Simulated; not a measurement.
A decomposition energy, worked out: Ti5WC6

Computed with DFT PBE, scalar-relativistic, plane waves, PAW. All cells share a 420 eV cutoff and Γ-centred k meshes spaced at most about 0.3 Å⁻¹ (about 0.25 or finer for metals, 2π included). No spin polarisation.

Energies over the elements count from the elements' standard structures at the same level, with no fitted energy shifts.

Temperature and zero-point effects are left out. For metals, differences of a few meV/atom aren't resolved. These runs have no spin–orbit coupling, which can matter for W. The reference form of C is held partly by dispersion forces, which this level lacks.

A trial structure of Ti5WC6 (reached from: Ti and W ordered on rock salt sites; relaxed: space group P-3m1 (No. 164), a = 3.063 Å, c = 15.072 Å) has a formation energy of -0.701 eV/atom. At its composition the lowest mixture among the elements and 8 reference phases computed alike (others may be missing) consists of these:

```tsv
phase	source	ΔE_f (eV/atom)
TiC (Fm-3m)	textbook type	-0.831
WC (P-6m2)	Materials Project	-0.145
```

Problem. Write the balanced decomposition and find its energy per atom, per formula unit and per mole of formula units.

Solution. Balancing Ti, W and C gives Ti5WC6 → 5 TiC + WC. The left side holds 12 atoms, and the products take 10/12 (TiC) and 2/12 (WC) of them. The mixture therefore lies at 10/12 × (-0.831) + 2/12 × (-0.145) = -0.717 eV/atom. The reaction energy is -0.717 − (-0.701) = -0.016 eV/atom. Times 12 atoms that is -0.192 eV per Ti5WC6, and times 96.485 it is -19 kJ per mole of Ti5WC6. Decomposition is downhill, so the trial structure is unstable against this mixture. A margin this small is within the errors of the functional.
